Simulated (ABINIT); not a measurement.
# PdS (P-6m2) in ABINIT: equation of state

How stiff is PdS in PBE, and what volume does it want? The cell is scaled to several volumes.

All numbers are computed with ABINIT 10.8.3 (patched build); they aren't measurements. Logs are shortened: lines on timing, memory, paths and dates and some standing lists are left out, and cuts for length are marked. The log counts tension as positive stress, the text compression.

## Step 1: The crystal as given

The structure is hexagonal, space group P-6m2 (No. 187). The conventional cell has a = 3.609 Å, b = 3.609 Å, c = 3.522 Å, α = 90.00°, β = 90.00°, γ = 120.00°. Around Pd (site symmetry -6m2) lie 6 S at 2.73 Å. S (site symmetry -6m2) has 6 Pd at 2.73 Å as nearest neighbours.

Measurements of this composition are mostly on another form, of space group No. 84.

## Step 2: Equation of state, PBE

Input file run.abi:

```
# Datasets: one volume each
ndtset 7
getwfk -1
scalecart1 3*0.9795861087
scalecart2 3*0.9864848297
scalecart3 3*0.9932883884
scalecart4 3*1.0000000000
scalecart5 3*1.0066227096
scalecart6 3*1.0131594038
scalecart7 3*1.0196128224

# Pseudopotentials
pp_dirpath "./"
pseudos "Pd.GGA_PBE-JTH.xml, S.GGA_PBE-JTH.xml"

# Structure
acell 3.60865777 3.6086577654 3.52187119 Angstrom
rprim
     1.0000000000     0.0000000000     0.0000000000
    -0.4999999992     0.8660254042     0.0000000000
     0.0000000000     0.0000000000     1.0000000000
ntypat 2
znucl 46 16
natom 2
typat 1 2
xred
     0.0000000000     0.0000000000     0.0000000000
     0.6666666667     0.3333333333     0.5000000000

# Plane-wave basis
ecut 22.0
pawecutdg 44.0
pawxcdev 0

# k points
kptopt 1
ngkpt 9 9 8
nshiftk 1
shiftk 0.0 0.0 0.0

# Exchange and correlation
ixc 11

# Bands and occupations
nband 16
occopt 3
tsmear 0.00183747

# SCF cycle
nstep 100
tolvrs 1.0e-9

# Output
iomode 3
prtwf 1
prtden 0
prteig 0
prtebands 0
enunit 1
```

Potentials or basis: JTH PAW PBE v2.0.

On the command line:

```bash
$ abinit run.abi > log 2>&1
```

run.abo:

```text
.Version 10.8.3 of ABINIT
 DATASET    1 : space group P-6 m 2 (#187); Bravais hP (primitive hexag.)
================================================================================
 Values of the parameters that define the memory need for DATASET  1.
     intxc =       0    ionmov =       0      iscf =      17    lmnmax =      18
     lnmax =       6     mgfft =      30  mpssoang =       3    mqgrid =    3001
     natom =       2  nloc_mem =       2    nspden =       1   nspinor =       1
    nsppol =       1      nsym =      12    n1xccc =       1    ntypat =       2
    occopt =       3   xclevel =       2
       mpw =        1252          nfft =       27000          nkpt =          60
 PAW method is used; the additional fine FFT grid is defined by:
   mgfftf=        40    nfftf =     64000
================================================================================
================================================================================
[... 71 lines left out ...]
 DATASET    7 : space group P-6 m 2 (#187); Bravais hP (primitive hexag.)
================================================================================
 Values of the parameters that define the memory need for DATASET  7.
     intxc =       0    ionmov =       0      iscf =      17    lmnmax =      18
     lnmax =       6     mgfft =      30  mpssoang =       3    mqgrid =    3001
     natom =       2  nloc_mem =       2    nspden =       1   nspinor =       1
    nsppol =       1      nsym =      12    n1xccc =       1    ntypat =       2
    occopt =       3   xclevel =       2
       mpw =        1431          nfft =       27000          nkpt =          60
 PAW method is used; the additional fine FFT grid is defined by:
   mgfftf=        45    nfftf =     91125
================================================================================
================================================================================

--------------------------------------------------------------------------------
------------- Echo of variables that govern the present computation ------------
--------------------------------------------------------------------------------
 -outvars: echo values of preprocessed input variables --------
            acell      6.8193748674E+00  6.8193748587E+00  6.6553719998E+00 Bohr
              amu      1.06420000E+02  3.20660000E+01
             ecut      2.20000000E+01 Hartree
           enunit           1
           getwfk          -1
                       outvar_i_n : Printing only first  50 k-points.
              ixc          11
           jdtset        1    2    3    4    5    6    7
                       outvar_i_n : Printing only first  50 k-points.
         kptrlatt        9    0    0      0    9    0      0    0    8
          kptrlen1     5.21560797E+01
          kptrlen2     5.25233881E+01
          kptrlen3     5.28856298E+01
          kptrlen4     5.32429760E+01
          kptrlen5     5.35955888E+01
          kptrlen6     5.39436218E+01
          kptrlen7     5.42872210E+01
            natom           2
            nband          16
           ndtset           7
            ngfft          30      30      30
[... 126 lines left out ...]
- pspini: atom type   1  psp file is ./Pd.GGA_PBE-JTH.xml
 Pseudopotential format is: paw10
 basis_size (lnmax)=  6 (lmn_size= 18), orbitals=   0   0   1   1   2   2
 Spheres core radius: rc_sph= 2.51164926
 Shapefunction is SIN type: shapef(r)=[sin(pi*r/rshp)/(pi*r/rshp)]**2
 Radius for shape functions =  2.51164926
 Compensation charge density is not taken into account in XC energy/potential

- pspini: atom type   2  psp file is ./S.GGA_PBE-JTH.xml
 Pseudopotential format is: paw10
 basis_size (lnmax)=  4 (lmn_size=  8), orbitals=   0   0   1   1
 Spheres core radius: rc_sph= 1.90380259
 Shapefunction is SIN type: shapef(r)=[sin(pi*r/rshp)/(pi*r/rshp)]**2
 Radius for shape functions =  1.40128485
 Compensation charge density is not taken into account in XC energy/potential

   1.17050629E+03                                ecore*ucvol(ha*bohr**3)
--------------------------------------------------------------------------------

================================================================================

--- !BeginCycle
iteration_state: {dtset: 1, }
solver: {iscf: 17, nstep: 100, nline: 4, wfoptalg: 10, }
tolerances: {tolvrs: 1.00E-09, }
...
[... 1297 lines left out ...]
-Cartesian components of stress tensor (GPa)         [Pressure= -1.5957E+01 GPa]
- sigma(1 1)=  1.39074684E+01  sigma(3 2)=  0.00000000E+00
- sigma(2 2)=  1.39074691E+01  sigma(3 1)=  0.00000000E+00
- sigma(3 3)=  2.00573489E+01  sigma(2 1)= -7.31141140E-07

== END DATASET(S) ==============================================================
================================================================================

 -outvars: echo values of variables after computation  --------
            acell      6.8193748674E+00  6.8193748587E+00  6.6553719998E+00 Bohr
           etotal1    -1.3913645769E+02
           etotal2    -1.3913430363E+02
           etotal3    -1.3913195550E+02
           etotal4    -1.3912943747E+02
           etotal5    -1.3912678269E+02
           etotal6    -1.3912402038E+02
           etotal7    -1.3912116309E+02
            fcart1     2.5797161764E-27 -1.4893998343E-27 -0.0000000000E+00
                      -2.5797161764E-27  1.4893998343E-27 -0.0000000000E+00
            fcart2     1.0246702452E-26 -5.9159364406E-27 -0.0000000000E+00
                      -1.0246702452E-26  5.9159364406E-27 -0.0000000000E+00
            fcart3    -3.8161940082E-27  4.9206600958E-26 -0.0000000000E+00
                       3.8161940082E-27 -4.9206600958E-26 -0.0000000000E+00
            fcart4    -6.3176353270E-27  7.3679266894E-26 -0.0000000000E+00
                       6.3176353270E-27 -7.3679266894E-26 -0.0000000000E+00
            fcart5     1.8828212199E-27  4.5293639123E-26 -0.0000000000E+00
                      -1.8828212199E-27 -4.5293639123E-26 -0.0000000000E+00
[... 38 lines left out ...]
                       0.0000000000E+00  0.0000000000E+00 -2.4850982227E-11
           xangst1     0.0000000000E+00  0.0000000000E+00  0.0000000000E+00
                       1.7674955130E+00  1.0204640084E+00  1.7249880472E+00
           xangst2     0.0000000000E+00  0.0000000000E+00  0.0000000000E+00
                       1.7799430745E+00  1.0276506114E+00  1.7371362505E+00
           xangst3     0.0000000000E+00  0.0000000000E+00  0.0000000000E+00
                       1.7922189320E+00  1.0347380810E+00  1.7491168792E+00
           xangst4     0.0000000000E+00  0.0000000000E+00  0.0000000000E+00
                       1.8043288867E+00  1.0417297666E+00  1.7609355950E+00
           xangst5     0.0000000000E+00  0.0000000000E+00  0.0000000000E+00
                       1.8162784330E+00  1.0486288404E+00  1.7725977601E+00
           xangst6     0.0000000000E+00  0.0000000000E+00  0.0000000000E+00
                       1.8280727791E+00  1.0554383093E+00  1.7841084576E+00
           xangst7     0.0000000000E+00  0.0000000000E+00  0.0000000000E+00
                       1.8397168687E+00  1.0621610275E+00  1.7954725121E+00
             xred      0.0000000000E+00  0.0000000000E+00  0.0000000000E+00
                       6.6666666667E-01  3.3333333333E-01  5.0000000000E-01
 Calculation completed.
```

Wall time 7.7 min (1 thread of Arm Neoverse V1, shared host); peak memory 0.18 GiB.

Results:

- Equilibrium volume: outside the volumes run

Energy against volume, from the lowest point:
```
volume (Å³/atom)  energy (meV/atom)
          18.668               0.00
          19.065              29.31
          19.462              61.26
          19.859              95.51
          20.257             131.64
          20.654             169.22
          21.051             208.09
```
